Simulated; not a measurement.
## LiPb: Core-level photoemission

Cell: a COD entry whose atoms were relaxed with PBE, the cell held, repeated to a supercell; a hole's nearest image is 7.1 Å away.

Space group R-3m:H (No. 166); a = 4.9870, c = 6.1880 Å, γ = 120.00°.

```csv
site,Wyckoff,site symmetry,x,y,z
Li1,3b,-3m,0.0000,0.0000,0.5000
Pb9,3a,-3m,0.0000,0.0000,0.0000
```

One atom of each set is listed; the run and its k-mesh use a cell of 16 atoms with edges of 7.08, 7.08, 7.08 Å.

Level of theory: DFT, PBE, plane waves and PAW, scalar-relativistic, 420 eV cutoff, Γ-centred 4×4×4 k-points, Fermi–Dirac smearing 0.05 eV.

Each value is a total-energy difference between the cell with one core hole and the ground state (ΔSCF), counted from the Fermi energy. 

Q: What binding energies does the calculation give for Pb 4f?

A: 

```json
{"line": "Pb 4f", "atom": "9", "first shell": "8 Li at 3.06–3.09 Å, 6 Pb at 3.54 Å", "E_B (eV)": "137.0", "j = l + ½ / j = l − ½ (eV)": "134.9 / 139.7"}
```

For p, d and f shells E_B is the weighted mean of the two lines, whose splitting comes from the free atom's Dirac orbitals.

Absolute PBE values can be off by an eV or more, and the 3d and 4f lines of heavy atoms by several eV. Multiplets, satellites and widths aren't calculated.

Time and hardware: the run behind this (16 atoms in its input) took 2.1 min (wall time) on one thread of Arm Neoverse V1, with a peak memory of 1 GiB. Launch command: `dft run input.yaml --threads 1 --pin off --max-ram 2560MiB --backend cpu --events-out ev --progress --plain --runs-dir out`. The host was shared, and the program was a development build.
